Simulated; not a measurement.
Runs of the program on MnBr2. It takes space group Fm-3m (No. 225, cubic). Conventional cell: a = 6.687 Å, b = 6.687 Å, c = 6.687 Å, α = 90.00°, β = 90.00°, γ = 90.00°. Mn (site symmetry m-3m) has 8 Br at 2.90 Å as nearest neighbours. Br (site symmetry -43m) is surrounded by 4 Mn at 2.90 Å. The cell comes from a database or a generator and needn't be the stable form of this composition.

```tsv
level	U	fixed moment (μB)	cutoff (eV)	gap on the mesh (eV)	pressure (GPa)	moment (μB)
r2SCAN+U	Mn d U = 2 eV	-	500	(b)	2.7	5.00
r2SCAN+U	Mn d U = 5 eV	-	500	2.01	3.7	5.00
r2SCAN+U	Mn d U = 2 eV	4	500	-	(a)	4.00
PBEsol+U	Mn d U = 4 eV	-	420	1.34	1.1	5.00
```

Alike in all rows: task single point; potentials or basis built-in PAW; spin collinear, ferromagnetic start; cell as given; k mesh 5 × 5 × 5; smearing gaussian 0.05 eV.

Fill in the values left out.

(a) 0.6; (b) 2.14.

Caveats: the magnetic or orbital state may not be the lowest; the PAW data sets come from PBE, with cores solved anew for the run's functional, which leaves a small shift of forces and pressure; odd divisions of the mesh miss points on the zone boundary, where band edges often lie, so the gap on the mesh can be too wide (some runs); the total moment is fixed, so each spin has its own Fermi level (some runs); the thresholds are loose for stress (some runs).

A k mesh can miss the band edges, and the runs leave out spin-orbit coupling on Br.

Wall time of the runs with 3 atoms in the input: PBEsol+U single point, 3.1 s; r2SCAN+U single point (3 runs), 6.4 to 31 s each. They ran on 2 threads of Arm Neoverse V1. Launch command: `dft run input.yaml --threads 2 --pin off --max-ram 5632MiB --backend cpu --events-out ev --progress --plain --runs-dir out`. Each time covers all that its run computed. The hosts were shared, and the program was a development build.
